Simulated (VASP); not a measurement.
# CdO (Fm-3m) in VASP: further runs, part 2 of 2

VASP 6.6.1.

**3. Relaxation of cell and atoms, LDA**

This run uses another cell than the first one, of 12.98 Å³/atom, 1.043 times its volume.

Input file INCAR:

```
SYSTEM = CdO
PREC = Accurate ; ENCUT = 600
EDIFF = 1E-6 ; ISMEAR = 0
SIGMA = 0.02 ; LREAL = .False.
LASPH = .True. ; NELM = 100
ALGO = Normal ; ISIF = 3
LWAVE = .False. ; LCHARG = .False.
IBRION = 2 ; NSW = 100
EDIFFG = -0.004
```

Input file KPOINTS:

```
regular mesh
0
Gamma
  6 6 6
  0 0 0
```

Input file POSCAR:

```
CdO
1.0
    4.7000000000      0.0000000000      0.0000000000
    0.0000000000      4.7000000000      0.0000000000
    0.0000000000      0.0000000000      4.7000000000
O Cd
4 4
Direct
    0.5000000000      0.5000000000      0.5000000000
    0.0000000000      0.0000000000      0.5000000000
    0.0000000000      0.5000000000      0.0000000000
    0.5000000000      0.0000000000      0.0000000000
    0.0000000000      0.0000000000      0.0000000000
    0.5000000000      0.5000000000      0.0000000000
    0.5000000000      0.0000000000      0.5000000000
    0.0000000000      0.5000000000      0.5000000000
```

Potentials or basis: VASP PAW LDA potentials, release 64 (O, Cd).

Command:

```bash
> cat potpaw_LDA.64/O/POTCAR potpaw_LDA.64/Cd/POTCAR > POTCAR
> mpirun -np 1 vasp_std > vasp.out
```

OUTCAR:

```text
SYSTEM = CdO
   PREC = Accurate
   ENCUT = 600
   EDIFF = 1E-6
   ISMEAR = 0
   LREAL = .False.
   LASPH = .True.
   NELM = 100
   ISIF = 3
   IBRION = 2
   NSW = 100
   EDIFFG = -0.004

 ion  position               nearest neighbor table
   1  0.500  0.500  0.500-   6 2.35   7 2.35   8 2.35   6 2.35   7 2.35   8 2.35
   2  0.000  0.000  0.500-   5 2.35   7 2.35   8 2.35   5 2.35   8 2.35   7 2.35
   3  0.000  0.500  0.000-   5 2.35   6 2.35   8 2.35   8 2.35   5 2.35   6 2.35
   4  0.500  0.000  0.000-   5 2.35   6 2.35   7 2.35   7 2.35   6 2.35   5 2.35
   5  0.000  0.000  0.000-   2 2.35   3 2.35   4 2.35   2 2.35   3 2.35   4 2.35   6 3.32   7 3.32
                             8 3.32   7 3.32   6 3.32   8 3.32   8 3.32   8 3.32   6 3.32   7 3.32
   6  0.500  0.500  0.000-   1 2.35   3 2.35   4 2.35   1 2.35   4 2.35   3 2.35   5 3.32   7 3.32
                             8 3.32   7 3.32   5 3.32   7 3.32   7 3.32   8 3.32   5 3.32   8 3.32
   7  0.500  0.000  0.500-   1 2.35   2 2.35   4 2.35   4 2.35   1 2.35   2 2.35   5 3.32   5 3.32
                             6 3.32   6 3.32   6 3.32   8 3.32   6 3.32   8 3.32   5 3.32   8 3.32
   8  0.000  0.500  0.500-   1 2.35   2 2.35   3 2.35   3 2.35   2 2.35   1 2.35   5 3.32   5 3.32
                             6 3.32   6 3.32   5 3.32   7 3.32   5 3.32   7 3.32   6 3.32   7 3.32

  LATTYP: Found a simple cubic cell.
 ALAT       =     4.7000000000

  Lattice vectors:

 A1 = (   4.7000000000,   0.0000000000,   0.0000000000)
 A2 = (   0.0000000000,   4.7000000000,   0.0000000000)
 A3 = (   0.0000000000,   0.0000000000,   4.7000000000)

Analysis of symmetry for initial positions (statically):
=====================================================================
 Subroutine PRICEL returns following result:

  LATTYP: Found a face centered cubic cell.
 ALAT       =     4.7000000000

  Lattice vectors:

 A1 = (   2.3500000000,  -2.3500000000,   0.0000000000)
 A2 = (   2.3500000000,   0.0000000000,   2.3500000000)
 A3 = (   0.0000000000,  -2.3500000000,   2.3500000000)

   4 primitive cells build up your supercell.

 Routine SETGRP: Setting up the symmetry group for a
 simple cubic supercell.

 Subroutine GETGRP returns: Found 48 space group operations
 (whereof 48 operations were pure point group operations)
 out of a pool of 48 trial point group operations.

The static configuration has the point symmetry O_h .

Analysis of symmetry for dynamics (positions and initial velocities):
=====================================================================
 Subroutine PRICEL returns following result:

  LATTYP: Found a face centered cubic cell.
 ALAT       =     4.7000000000

  Lattice vectors:

 A1 = (   2.3500000000,  -2.3500000000,   0.0000000000)
 A2 = (   2.3500000000,   0.0000000000,   2.3500000000)
 A3 = (   0.0000000000,  -2.3500000000,   2.3500000000)

   4 primitive cells build up your supercell.

 Routine SETGRP: Setting up the symmetry group for a
 simple cubic supercell.

 Subroutine GETGRP returns: Found 48 space group operations
 (whereof 48 operations were pure point group operations)
 out of a pool of 48 trial point group operations.

The dynamic configuration has the point symmetry O_h .

 Subroutine INISYM returns: Found 48 space group operations
 (whereof 48 operations are pure point group operations),
 and found     4 'primitive' translations

[... 36 lines left out ...]
     0.000000000  0.000000000  0.035460993     0.000000000  0.000000000  0.166666667

  Length of vectors
     0.035460993  0.035460993  0.035460993

  Shift w.r.t. Gamma in fractional coordinates (k-lattice)
     0.000000000  0.000000000  0.000000000

 Subroutine IBZKPT returns following result:
 ===========================================

 Found     20 irreducible k-points:

 Following reciprocal coordinates:
            Coordinates               Weight
  0.000000  0.000000  0.000000      1.000000
  0.166667  0.000000  0.000000      6.000000
  0.333333  0.000000  0.000000      6.000000
  0.500000  0.000000  0.000000      3.000000
  0.166667  0.166667  0.000000     12.000000
  0.333333  0.166667  0.000000     24.000000
[... 12 lines left out ...]
  0.500000  0.500000  0.333333      6.000000
  0.500000  0.500000  0.500000      1.000000
   k-points           NKPTS =     20   k-points in BZ     NKDIM =     20   number of bands    NBANDS=     43
   number of dos      NEDOS =    301   number of ions     NIONS =      8
   total plane-waves  NPLWV =  64000
   dimension x,y,z NGX =    40 NGY =   40 NGZ =   40
   dimension x,y,z NGXF=    80 NGYF=   80 NGZF=   80
   ions per type =               4   4
   NGX,Y,Z   is equivalent  to a cutoff of  14.15, 14.15, 14.15 a.u.
   NGXF,Y,Z  is equivalent  to a cutoff of  28.30, 28.30, 28.30 a.u.
 SYSTEM =  CdO
   PREC   = accura    normal or accurate (medium, high low for compatibility)
   ISTART =      0    job   : 0-new  1-cont  2-samecut
   ICHARG =      2    charge: 1-file 2-atom 10-const
   ISPIN  =      1    spin polarized calculation?
   LNONCOLLINEAR =      F non collinear calculations
   LSORBIT =      F    spin-orbit coupling
   LASPH  =      T    aspherical Exc in radial PAW
   ENCUT  =  600.0 eV  44.10 Ry    6.64 a.u.   9.39  9.39  9.39*2*pi/ulx,y,z
   NELM   =    100;   NELMIN=  2; NELMDL= -5     # of ELM steps
   EDIFF  = 0.1E-05   stopping-criterion for ELM
   LREAL  =      F    real-space projection
   EDIFFG = -.4E-02   stopping-criterion for IOM
   NSW    =    100    number of steps for IOM
   IBRION =      2    ionic relax: 0-MD 1-quasi-New 2-CG
   NFREE  =      1    steps in history (QN), initial steepest desc. (CG)
   ISIF   =      3    stress and relaxation
   ISYM   =      2    0-nonsym 1-usesym 2-fastsym
   POTIM  = 0.5000    time-step for ionic-motion
   TEBEG  =    0.0;   TEEND  =   0.0 temperature during run
   PSTRESS=    0.0 pullay stress
   NELECT =      72.0000    total number of electrons
   NUPDOWN=      -1.0000    fix difference up-down
   EMIN   =  10.00;   EMAX   =-10.00  energy-range for DOS
   EFERMI =   0.00;   METHOD = LEGACY
   ISMEAR =     0;   SIGMA  =   0.02  broadening in eV -4-tet -1-fermi 0-gaus
   EFERMI_NEDOS =   21; number of points for ismear=-14 and -15
   IALGO  =     38    algorithm
   IMIX   =      4    mixing-type and parameters
     AMIX     =   0.40;   BMIX     =  1.00
     AMIX_MAG =   1.60;   BMIX_MAG =  1.00
  volume/ion in A,a.u.               =      12.98        87.58
  Fermi-wavevector in a.u.,A,eV,Ry     =   1.449065  2.738335 28.569361  2.099789
  Thomas-Fermi vector in A             =   2.566834
   LORBIT       =      0    0 simple, 1 ext, 2 COOP (PROOUT), +10 PAW based schemes
   GGA     = CA    functional components
   LHFCALC =     F    Hartree Fock is set to
   AEXX    =    0.0000 exact exchange contribution
   IVDW    =     0    specifies the selected vdW correction
   LEPSILON=     F    determine dielectric tensor
   LRPA    =     F    only Hartree local field effects (RPA)
 conjugate gradient relaxation of ions
 non-spin polarized calculation
 Gauss-broadening in eV      SIGMA  =   0.02
  energy-cutoff  :      600.00
  volume of cell :      103.82
 maximum number of plane-waves:      3499
 NGX is ok and might be reduce to    40
   NGX = 19   NGY = 19   NGZ = 19

--------------------------------------- Ionic step        1  -------------------------------------------

 number of electron      72.0000044 magnetization

 Free energy of the ion-electron system (eV)
  ---------------------------------------------------
  ext. energy  EPLUGINS =         0.00000000
  ---------------------------------------------------
  free energy    TOTEN  =       -37.33092702 eV

  energy without entropy =      -37.33070584  energy(sigma->0) =      -37.33081643

------------------------ aborting loop because EDIFF is reached ----------------------------------------

  FORCE on cell =-STRESS in cart. coord.  units (eV):
  Direction    XX          YY          ZZ          XY          YZ          ZX
  --------------------------------------------------------------------------------------
  -------------------------------------------------------------------------------------
  Total       -3.0246500     -3.0246500     -3.0246500     -0.0000000      0.0000000      0.0000000
  in kB      -46.6758392    -46.6758392    -46.6758392     -0.0000000      0.0000000      0.0000000
  external PRESSURE =     -46.6758392 kB  Pullay stress =       0.0000000 kB
[... 71 lines left out ...]
--------------------------------------- Ionic step        3  -------------------------------------------

 number of electron      72.0000028 magnetization

 Free energy of the ion-electron system (eV)
  ---------------------------------------------------
  ext. energy  EPLUGINS =         0.00000000
  ---------------------------------------------------
  free energy    TOTEN  =       -37.37791606 eV

  energy without entropy =      -37.37769647  energy(sigma->0) =      -37.37780626

 E-fermi :   2.1026     XC(G=0): -12.3647

 val. band max:        2.0862270156   @ k =   0.5000   0.5000   0.5000
 cond. band min:       2.6943537318   @ k =   0.1667   0.0000   0.0000
 fundamental gap:      0.6081267162
 Fermi energy:         2.1026043059

 k-point     1 :       0.0000    0.0000    0.0000
  band No.  band energies     occupation
      1     -15.2759      2.00000
      2     -14.5444      2.00000
      3     -14.5444      2.00000
      4     -14.5444      2.00000
      5      -5.1757      2.00000
      6      -5.1757      2.00000
[... 944 lines left out ...]
  FREE ENERGIE OF THE ION-ELECTRON SYSTEM (eV)
  ---------------------------------------------------
  free  energy   TOTEN  =       -37.3779160600 eV

  energy  without entropy=      -37.3776964693  energy(sigma->0) =      -37.37780626

 reached required accuracy - stopping structural energy minimisation
```

It took 3.9 min on 1 thread of Intel Xeon 6975P-C, shared host; peak memory 0.26 GiB.

What came out:

```
Free energy                            : -37.3779 eV
Relaxed volume                         : 12.59 Å³/atom
Relaxed cell                           : a = 4.652 Å, b = 4.652 Å, c = 4.652 Å, α = 90.00°, β = 90.00°, γ = 90.00°
Space group after relaxing (to 0.05 Å) : Fm-3m (No. 225)
Energy gained by relaxing              : 5.9 meV/atom
Ionic steps                            : 3
Pressure after relaxing                : 0.0 GPa
Band gap on the k mesh                 : zero (band 36 reaches 2.09 eV, above the bottom of band 37 at 1.63 eV)
```

The path:
| step | energy change (eV) | largest force (eV/Å) | pressure (GPa) | volume (Å³) |
| --- | --- | --- | --- | --- |
| 1 | 0.0000 | 0.0000 | -4.67 | 103.82 |
| 2 | -0.0157 | 0.0000 | 4.22 | 98.24 |
| 3 | -0.0470 | 0.0000 | -0.03 | 100.69 |

Final structure:
```
O Cd
1.0
     4.65226    0.00000    0.00000
     0.00000    4.65226    0.00000
     0.00000    0.00000    4.65226
O Cd
4 4
Cartesian
  2.3261 2.3261 2.3261
  0.0000 0.0000 2.3261
  0.0000 2.3261 0.0000
  2.3261 0.0000 0.0000
  0.0000 0.0000 0.0000
  2.3261 2.3261 0.0000
  2.3261 0.0000 2.3261
  0.0000 2.3261 2.3261
```
